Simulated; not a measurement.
## From the elastic tensor of TaAl$_{3}$ to moduli and sound speeds

Computed with DFT PBE, scalar-relativistic, plane waves, PAW. Settings: 420 eV plane-wave cutoff, Γ-centred 14×14×14 mesh, Gaussian smearing of 0.10 eV. No spin polarisation.

Space group I4/mmm (No. 139), tetragonal, a = 3.859 Å, c = 8.568 Å. Ta has 12 Al at 2.73–2.88 Å; Al on a site of symmetry 4/mmm has 4 Ta at 2.73 Å and 8 Al at 2.88 Å; Al on a site of symmetry -4m2 has 8 Al at 2.73–2.88 Å and 4 Ta at 2.88 Å.

The cell has the TiAl3 (D0_22) type, in a space group that the part of the Crystallography Open Database at hand lists for this formula; it was reached from a generator's guess. In a metal, frequencies and elastic constants depend on the k mesh and the smearing, soft modes and shear constants most. Spin–orbit coupling is left out, which matters for heavy elements.

Relaxed-ion constants (GPa, on the Cartesian axes of the calculation):
```
248.2  96.0  55.7   0.0   0.0   0.0
 96.0 248.2  55.7   0.0   0.0   0.0
 55.7  55.7 275.8   0.0   0.0   0.0
  0.0   0.0   0.0 103.0   0.0   0.0
  0.0   0.0   0.0   0.0 103.0   0.0
  0.0   0.0   0.0   0.0   0.0 132.5
```

Density 6.819 g/cm³; 4 atoms in 63.78 Å³.

With S = C⁻¹: B_V = (C11+C22+C33+2(C12+C13+C23))/9, G_V = (C11+C22+C33−C12−C13−C23+3(C44+C55+C66))/15, 1/B_R = S11+S22+S33+2(S12+S13+S23), 15/G_R = 4(S11+S22+S33−S12−S13−S23)+3(S44+S55+S66); Hill is their mean. Then v_l = √((B+4G/3)/ρ), v_t = √(G/ρ), v_m = [(2/v_t³+1/v_l³)/3]^(−1/3) and Θ = (ħ/k_B)·v_m·(6π²n/V)^(1/3) for n atoms in the volume V; E = 9BG/(3B+G), ν = (3B−2G)/(2(3B+G)) and A^U = 5G_V/G_R + B_V/B_R − 6.

```json
{
  "Bulk modulus, Voigt / Reuss / Hill": "131.9 / 131.8 / 131.8 GPa",
  "Shear modulus, Voigt / Reuss / Hill": "105.4 / 102.0 / 103.7 GPa",
  "Young's modulus": "246 GPa",
  "Poisson ratio": "0.188",
  "Pugh ratio B/G": "1.27 (under 1.75, the rule of thumb for brittle)",
  "Universal anisotropy index": "0.17",
  "Longitudinal and transverse sound speeds": "6294 and 3900 m/s",
  "Debye temperature from the mean sound speed": "509 K"
}
```

The PBE elastic-constant run behind this (4 atoms in its input) took 9.4 min on one thread of Arm Neoverse V1, with a peak memory of 0.91 GiB. Command: `dft run input.yaml --threads 1 --pin off --max-ram 2560MiB --backend cpu --events-out ev --progress --plain --runs-dir out`. The host was shared, and the program was a development build.
